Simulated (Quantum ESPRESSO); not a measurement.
# HfGe (Pm-3m) in Quantum ESPRESSO: further runs, part 3 of 4

Quantum ESPRESSO 7.5. Earlier steps stand in the parts before.

## (5) Phonons, PBE

File pw.in:

```
&CONTROL
  calculation = 'scf'
  prefix = 'pwscf'
  outdir = './tmp'
  pseudo_dir = './pseudo'
  tprnfor = .true.
  tstress = .true.
  disk_io = 'low'
/
&SYSTEM
  ibrav = 0
  nat = 2
  ntyp = 2
  ecutwfc = 45
  ecutrho = 360
  nbnd = 20
  occupations = 'smearing'
  smearing = 'mv'
  degauss = 0.01469973
/
&ELECTRONS
  conv_thr = 4d-10
  electron_maxstep = 120
  mixing_beta = 0.5
/
ATOMIC_SPECIES
Hf   178.4900 hf_pbe_v1.uspp.F.UPF
Ge    72.6300 ge_pbe_v1.4.uspp.F.UPF
CELL_PARAMETERS angstrom
   3.5957693100    0.0000000000    0.0000000000
   0.0000000000    3.5957693100    0.0000000000
   0.0000000000    0.0000000000    3.5957693100
ATOMIC_POSITIONS angstrom
Hf     0.0000000000    0.0000000000    0.0000000000
Ge     1.7978846550    1.7978846550    1.7978846550
K_POINTS automatic
7 7 7 0 0 0
```

File relax.in:

```
&CONTROL
  calculation = 'vc-relax'
  prefix = 'pwscf'
  outdir = './tmp'
  pseudo_dir = './pseudo'
  tprnfor = .true.
  tstress = .true.
  disk_io = 'low'
  nstep = 40
  forc_conv_thr = 0.0001
  etot_conv_thr = 1d-06
/
&SYSTEM
  ibrav = 0
  nat = 2
  ntyp = 2
  ecutwfc = 45
  ecutrho = 360
  nbnd = 20
  occupations = 'smearing'
  smearing = 'mv'
  degauss = 0.01469973
/
&ELECTRONS
  conv_thr = 4d-10
  electron_maxstep = 120
  mixing_beta = 0.5
/
&IONS
  ion_dynamics = 'bfgs'
/
&CELL
  cell_dynamics = 'bfgs'
  press = 0
  press_conv_thr = 0.2
/
ATOMIC_SPECIES
Hf   178.4900 hf_pbe_v1.uspp.F.UPF
Ge    72.6300 ge_pbe_v1.4.uspp.F.UPF
CELL_PARAMETERS angstrom
   3.5957693100    0.0000000000    0.0000000000
   0.0000000000    3.5957693100    0.0000000000
   0.0000000000    0.0000000000    3.5957693100
ATOMIC_POSITIONS angstrom
Hf     0.0000000000    0.0000000000    0.0000000000
Ge     1.7978846550    1.7978846550    1.7978846550
K_POINTS automatic
7 7 7 0 0 0
```

File scf2.in:

```
&CONTROL
  calculation = 'scf'
  prefix = 'pwscf'
  outdir = './tmp'
  pseudo_dir = './pseudo'
  tprnfor = .true.
  tstress = .true.
  disk_io = 'low'
/
&SYSTEM
  ibrav = 0
  nat = 2
  ntyp = 2
  ecutwfc = 45
  ecutrho = 360
  nbnd = 20
  occupations = 'smearing'
  smearing = 'mv'
  degauss = 0.01469973
/
&ELECTRONS
  conv_thr = 1d-13
  electron_maxstep = 120
  mixing_beta = 0.5
  startingpot = 'file'
  startingwfc = 'file'
/
ATOMIC_SPECIES
Hf   178.4900 hf_pbe_v1.uspp.F.UPF
Ge    72.6300 ge_pbe_v1.4.uspp.F.UPF
CELL_PARAMETERS angstrom
   3.3502968187    0.0000000000    0.0000000000
   0.0000000000    3.3502968187    0.0000000000
   0.0000000000    0.0000000000    3.3502968187
ATOMIC_POSITIONS angstrom
Hf     0.0000000000    0.0000000000    0.0000000000
Ge     1.6751484094    1.6751484094    1.6751484094
K_POINTS automatic
7 7 7 0 0 0
```

File ph.in:

```
phonons of HfGe
&INPUTPH
  prefix = 'pwscf'
  outdir = './tmp'
  tr2_ph = 1d-16
  fildyn = 'dyn'
  niter_ph = 60
  alpha_mix(1) = 0.4
/
0.0000000000 0.0000000000 0.0000000000
```

File dynmat.in:

```
&INPUT
  fildyn = 'dyn'
  asr = 'crystal'
  filout = 'dynmat.disp'
  fileig = 'dynmat.eig'
/
```

Potentials or basis: GBRV 1.5 PBE.

The run is started by

```console
$ OMP_NUM_THREADS=1 pw.x -in pw.in > pw.out
$ OMP_NUM_THREADS=1 pw.x -in relax.in > relax.out
$ OMP_NUM_THREADS=1 pw.x -in scf2.in > scf2.out
$ OMP_NUM_THREADS=1 ph.x -in ph.in > ph.out
$ OMP_NUM_THREADS=1 dynmat.x -in dynmat.in > dynmat.out
```

pw.out:

```text
This program is part of the open-source Quantum ESPRESSO suite
     for quantum simulation of materials; please cite
         "P. Giannozzi et al., J. Phys.:Condens. Matter 21 395502 (2009);
         "P. Giannozzi et al., J. Phys.:Condens. Matter 29 465901 (2017);
         "P. Giannozzi et al., J. Chem. Phys. 152 154105 (2020);
     in publications or presentations arising from this work. More details at

     Message from routine setup:
     using ibrav=0 with symmetry is DISCOURAGED, use correct ibrav instead

     G-vector sticks info
     --------------------
     sticks:   dense  smooth     PW     G-vecs:    dense   smooth      PW
     Sum        1321     665    193                36257    12893    2103

     Using Slab Decomposition

     bravais-lattice index     =            0
     lattice parameter (alat)  =       6.7950  a.u.
     unit-cell volume          =     313.7416 (a.u.)^3
     number of atoms/cell      =            2
     number of atomic types    =            2
     number of electrons       =        26.00
     number of Kohn-Sham states=           20
     kinetic-energy cutoff     =      45.0000  Ry
     charge density cutoff     =     360.0000  Ry
     scf convergence threshold =      4.0E-10
     mixing beta               =       0.5000
     number of iterations used =            8  plain     mixing
     Exchange-correlation=  SLA  PW   PBX  PBC
                           (   1   4   3   4   0   0   0)

     celldm(1)=   6.795019  celldm(2)=   0.000000  celldm(3)=   0.000000
     celldm(4)=   0.000000  celldm(5)=   0.000000  celldm(6)=   0.000000

     crystal axes: (cart. coord. in units of alat)
               a(1) = (   1.000000   0.000000   0.000000 )
               a(2) = (   0.000000   1.000000   0.000000 )
               a(3) = (   0.000000   0.000000   1.000000 )

     reciprocal axes: (cart. coord. in units 2 pi/alat)
               b(1) = (  1.000000  0.000000  0.000000 )
               b(2) = (  0.000000  1.000000  0.000000 )
               b(3) = (  0.000000  0.000000  1.000000 )

     PseudoPot. # 1 for Hf read from file:
     hf_pbe_v1.uspp.F.UPF
     Pseudo is Ultrasoft + core correction, Zval = 12.0
     Generated by new atomic code, or converted to UPF format
     Using radial grid of  921 points,  8 beta functions with:
                l(1) =   0
                l(2) =   0
                l(3) =   0
                l(4) =   1
                l(5) =   1
                l(6) =   2
                l(7) =   2
                l(8) =   3
     Q(r) pseudized with  6 coefficients,  rinner =    1.200   1.200   1.200
                                                       1.200   1.200   1.200
                                                       1.200

     PseudoPot. # 2 for Ge read from file:
     ge_pbe_v1.4.uspp.F.UPF
     Pseudo is Ultrasoft + core correction, Zval = 14.0
     Generated by new atomic code, or converted to UPF format
     Using radial grid of  873 points,  6 beta functions with:
                l(1) =   0
                l(2) =   0
                l(3) =   1
                l(4) =   1
                l(5) =   2
                l(6) =   2
     Q(r) pseudized with  8 coefficients,  rinner =    1.400   1.400   1.400
                                                       1.400   1.400

     atomic species   valence    mass     pseudopotential
     Hf               12.00   178.49000     Hf( 1.00)
     Ge               14.00    72.63000     Ge( 1.00)

     48 Sym. Ops., with inversion, found

   Cartesian axes

     site n.     atom                  positions (alat units)
         1        Hf     tau(   1) = (   0.0000000   0.0000000   0.0000000  )
         2        Ge     tau(   2) = (   0.5000000   0.5000000   0.5000000  )

     number of k points=    20  Marzari-Vanderbilt smearing, width (Ry)=  0.0147
                       cart. coord. in units 2pi/alat
        k(    1) = (   0.0000000   0.0000000   0.0000000), wk =   0.0058309
        k(    2) = (   0.0000000   0.0000000   0.1428571), wk =   0.0349854
        k(    3) = (   0.0000000   0.0000000   0.2857143), wk =   0.0349854
        k(    4) = (   0.0000000   0.0000000   0.4285714), wk =   0.0349854
        k(    5) = (   0.0000000   0.1428571   0.1428571), wk =   0.0699708
        k(    6) = (   0.0000000   0.1428571   0.2857143), wk =   0.1399417
[... 12 lines left out ...]
        k(   19) = (   0.2857143   0.4285714   0.4285714), wk =   0.1399417
        k(   20) = (   0.4285714   0.4285714   0.4285714), wk =   0.0466472

     Dense  grid:    36257 G-vectors     FFT dimensions: (  45,  45,  45)

     Smooth grid:    12893 G-vectors     FFT dimensions: (  30,  30,  30)

     Check: negative core charge=   -0.000002

     Initial potential from superposition of free atoms

     starting charge      23.9991, renormalised to      26.0000

     negative rho (up, down):  1.166E-01 0.000E+00
     Starting wfcs are   22 randomized atomic wfcs

     Self-consistent Calculation

     iteration #  1     ecut=    45.00 Ry     beta= 0.50
     Davidson diagonalization with overlap
     ethr =  1.00E-02,  avg # of iterations =  3.2

     negative rho (up, down):  1.111E-01 0.000E+00

     total energy              =    -371.42016154 Ry
     estimated scf accuracy    <       4.02983488 Ry

     iteration #  2     ecut=    45.00 Ry     beta= 0.50
     Davidson diagonalization with overlap
     ethr =  1.00E-02,  avg # of iterations =  2.0

     negative rho (up, down):  1.114E-01 0.000E+00

     total energy              =    -372.52898526 Ry
     estimated scf accuracy    <       0.30872959 Ry

     iteration #  3     ecut=    45.00 Ry     beta= 0.50
     Davidson diagonalization with overlap
     ethr =  1.19E-03,  avg # of iterations =  2.0

     negative rho (up, down):  1.117E-01 0.000E+00

     total energy              =    -372.60767185 Ry
     estimated scf accuracy    <       0.07672491 Ry

     iteration #  4     ecut=    45.00 Ry     beta= 0.50
     Davidson diagonalization with overlap
     ethr =  2.95E-04,  avg # of iterations =  1.8
[... 37 lines left out ...]
     negative rho (up, down):  1.129E-01 0.000E+00

     total energy              =    -372.61703385 Ry
     estimated scf accuracy    <       0.00000005 Ry

     iteration #  9     ecut=    45.00 Ry     beta= 0.50
     Davidson diagonalization with overlap
     ethr =  2.04E-10,  avg # of iterations =  1.9

     negative rho (up, down):  1.129E-01 0.000E+00

     total energy              =    -372.61703385 Ry
     estimated scf accuracy    <          9.8E-09 Ry

     iteration # 10     ecut=    45.00 Ry     beta= 0.50
     Davidson diagonalization with overlap
     ethr =  3.75E-11,  avg # of iterations =  2.0

     negative rho (up, down):  1.129E-01 0.000E+00

     End of self-consistent calculation

          k = 0.0000 0.0000 0.0000 (  1575 PWs)   bands (ev):

   -51.5986 -20.1034 -20.1034 -20.1034 -12.8999 -12.8999 -12.8943 -12.8943
   -12.8943   0.9485  10.2022  10.2022  12.6871  12.6871  12.6871  14.0114
    14.0270  14.0270  14.0270  21.2579

          k = 0.0000 0.0000 0.1429 (  1607 PWs)   bands (ev):

   -51.5980 -20.1258 -20.1017 -20.1017 -12.8998 -12.8968 -12.8949 -12.8949
   -12.8942   1.1906   9.5041  10.3134  12.0332  12.1029  12.1029  14.0692
    14.7823  14.7823  15.5884  20.2349

          k = 0.0000 0.0000 0.2857 (  1598 PWs)   bands (ev):

   -51.5966 -20.1752 -20.0978 -20.0978 -12.8993 -12.8959 -12.8959 -12.8939
   -12.8896   1.8665   7.6151  10.5909  11.3775  11.3775  12.9411  14.1670
    16.0812  16.0812  16.9821  18.6956

          k = 0.0000 0.0000 0.4286 (  1602 PWs)   bands (ev):

   -51.5955 -20.2146 -20.0946 -20.0946 -12.8990 -12.8967 -12.8967 -12.8936
   -12.8839   2.7132   6.0216  10.8502  10.9672  10.9672  14.2489  14.6030
    17.1779  17.5041  17.5041  17.7199

          k = 0.0000 0.1429 0.1429 (  1614 PWs)   bands (ev):

   -51.5974 -20.1247 -20.1229 -20.1000 -12.8981 -12.8955 -12.8953 -12.8951
   -12.8944   1.4212   9.5613   9.7259  11.1393  11.9270  13.2936  13.7156
    13.9008  15.4891  17.1529  20.3694
[... 69 lines left out ...]
   -51.5927 -20.1620 -20.1594 -20.1594 -12.9006 -12.8984 -12.8984 -12.8841
   -12.8841   3.1865   8.8513   8.8513   9.1807  12.2694  12.2694  13.3312
    16.1050  16.1050  16.6929  20.2189

          k = 0.2857 0.2857 0.4286 (  1588 PWs)   bands (ev):

   -51.5916 -20.1979 -20.1568 -20.1556 -12.9021 -12.8990 -12.8987 -12.8840
   -12.8785   3.6719   7.8155   8.7198  10.2275  12.0289  12.1368  13.0786
    15.4797  17.0295  17.2868  18.6866

          k = 0.2857 0.4286 0.4286 (  1606 PWs)   bands (ev):

   -51.5905 -20.1938 -20.1934 -20.1525 -12.9023 -12.8997 -12.8996 -12.8812
   -12.8756   4.0994   8.1116   8.1718   9.7974  11.5167  13.0793  13.2272
    15.6011  16.1420  17.6323  18.4935

          k = 0.4286 0.4286 0.4286 (  1598 PWs)   bands (ev):

   -51.5894 -20.1898 -20.1894 -20.1894 -12.9010 -12.9001 -12.9001 -12.8755
   -12.8755   4.7296   7.9396   7.9396   8.4628  12.9913  13.5519  13.5519
    16.0065  16.0065  17.1935  18.1502

     the Fermi energy is    11.2591 ev

!    total energy              =    -372.61703385 Ry
     estimated scf accuracy    <          5.4E-11 Ry
     smearing contrib. (-TS)   =      -0.00031087 Ry
     internal energy E=F+TS    =    -372.61672298 Ry

     The total energy is F=E-TS. E is the sum of the following terms:
     one-electron contribution =    -148.49879262 Ry
     hartree contribution      =      91.29557653 Ry
     xc contribution           =    -133.79052806 Ry
     ewald contribution        =    -181.62297884 Ry

     convergence has been achieved in  10 iterations

     negative rho (up, down):  1.129E-01 0.000E+00

     Forces acting on atoms (cartesian axes, Ry/au):

     atom    1 type  1   force =     0.00000000    0.00000000    0.00000000
     atom    2 type  2   force =     0.00000000    0.00000000    0.00000000

     Total force =     0.000000     Total SCF correction =     0.000000

     Computing stress (Cartesian axis) and pressure

     negative rho (up, down):  1.129E-01 0.000E+00
          total   stress  (Ry/bohr**3)                   (kbar)     P=     -159.83
  -0.00108650   0.00000000   0.00000000         -159.83        0.00        0.00
   0.00000000  -0.00108650   0.00000000            0.00     -159.83        0.00
   0.00000000   0.00000000  -0.00108650            0.00        0.00     -159.83

=------------------------------------------------------------------------------=
   JOB DONE.
=------------------------------------------------------------------------------=
```

Run time: 3.9 min. Hardware: 1 thread of Arm Neoverse V2, shared host; peak memory 0.29 GiB.

What came out:

- Free energy: -5070.2404 eV
- Relaxed volume: 18.80 Å³/atom
- Relaxed cell: a = 3.350 Å, b = 3.350 Å, c = 3.350 Å, α = 90.00°, β = 90.00°, γ = 90.00°
- Space group after relaxing (to 0.05 Å): Pm-3m (No. 221)
- Pressure after relaxing: -0.2 GPa
- Band gap on the k mesh: none (metal or under the smearing width)
- Highest phonon frequency at Γ: 145 cm⁻¹

Step by step:
```csv
step,energy change (eV),largest force (eV/Å),pressure (GPa),volume (Å³)
1,0.0000,0.0000,-15.98,46.49
2,-0.3228,0.0000,-11.67,42.81
3,-0.5352,0.0000,-0.14,37.65
4,-0.5352,0.0000,0.03,37.60
5,-0.5352,0.0000,0.00,37.61
```

Final structure:
```
Hf Ge
1.0
     3.35030    0.00000    0.00000
     0.00000    3.35030    0.00000
     0.00000    0.00000    3.35030
Hf Ge
1 1
Direct
  0.00000 0.00000 0.00000
  0.50000 0.50000 0.50000
```

Levels at points of the mesh, in eV from the Fermi level:
| k point | band 9 | band 10 | band 11 | band 12 | band 13 | band 14 | band 15 | band 16 | band 17 | band 18 |
| --- | --- | --- | --- | --- | --- | --- | --- | --- | --- | --- |
| (0.00, 0.00, 0.00) | -24.16 | -11.51 | -1.50 | -1.50 | 1.86 | 1.86 | 1.86 | 3.60 | 3.60 | 3.60 |

Phonon frequencies in cm⁻¹ (negative: imaginary):
| q point | frequencies |
| --- | --- |
| (0.000, 0.000, 0.000) | 6 6 6 145 145 145 |

Optical modes at Γ, degenerate ones joined:
```csv
cm⁻¹,components,symmetry,active in
146,3,T1u,IR
```

Caveat: the mesh is thin for the phonons of a metal; the volume moved by over 15 % at a fixed basis, so the end points are rough. Spin-orbit coupling is left out, which matters for the levels of Hf.

(Continued in part 4 of 4.)
